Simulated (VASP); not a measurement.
Wanted: the native input for a VASP 6.6.1 run.

```yaml
Task: atomic charges
Functional: LDA
Potentials_or_basis: VASP PAW LDA potentials, release 64 (Hg, S)
Cutoff: 520 eV
k_mesh: 8 × 8 × 5
Occupations: gaussian, width 0.02 eV
Spin: no spin polarisation
Further_INCAR_settings: ALGO = Fast; EDIFF = 1e-07
```

The structure of HgS lies in POSCAR:

```
HgS
1.0
    3.6461656500      0.0000000000      0.0000000000
   -1.8230828300      3.1576720800      0.0000000000
    0.0000000000      0.0000000000      5.8649832200
Hg S
1 1
Direct
    0.3333333300      0.6666666700      0.0000000000
    0.6666666700      0.3333333300      0.5000000000
```

The cell was built by a generator and needn't be a form met in nature.

The input as run:

INCAR

```
SYSTEM = HgS
ALGO = Fast
EDIFF = 1E-7
ENCUT = 520
GGA = CA
ISIF = 2
ISMEAR = 0
LASPH = .True.
LCHARG = .False.
LORBIT = 11
LREAL = .False.
LWAVE = .False.
NELM = 60
PREC = Accurate
SIGMA = 0.02
```

KPOINTS

```
k-points
0
Gamma
  8 8 5
  0 0 0
```

Potentials or basis: VASP PAW LDA potentials, release 64 (Hg, S).

Command:

```bash
$ cat potpaw_LDA.64/Hg/POTCAR potpaw_LDA.64/S/POTCAR > POTCAR
$ mpirun -np 1 vasp_std > vasp.out
```

Results of the run:

| Item | Value |
| --- | --- |
| Pressure | -9.3 GPa |
| Band gap on the k mesh | none (metal or under the smearing width) |
| Valence electrons inside the program's atomic spheres | Hg 10.30; S 3.44 |

It took 15 s on 1 thread of Intel(R) Xeon(R) Platinum 8559C (Emerald Rapids), with other jobs on the host, peak memory 0.17 GiB.
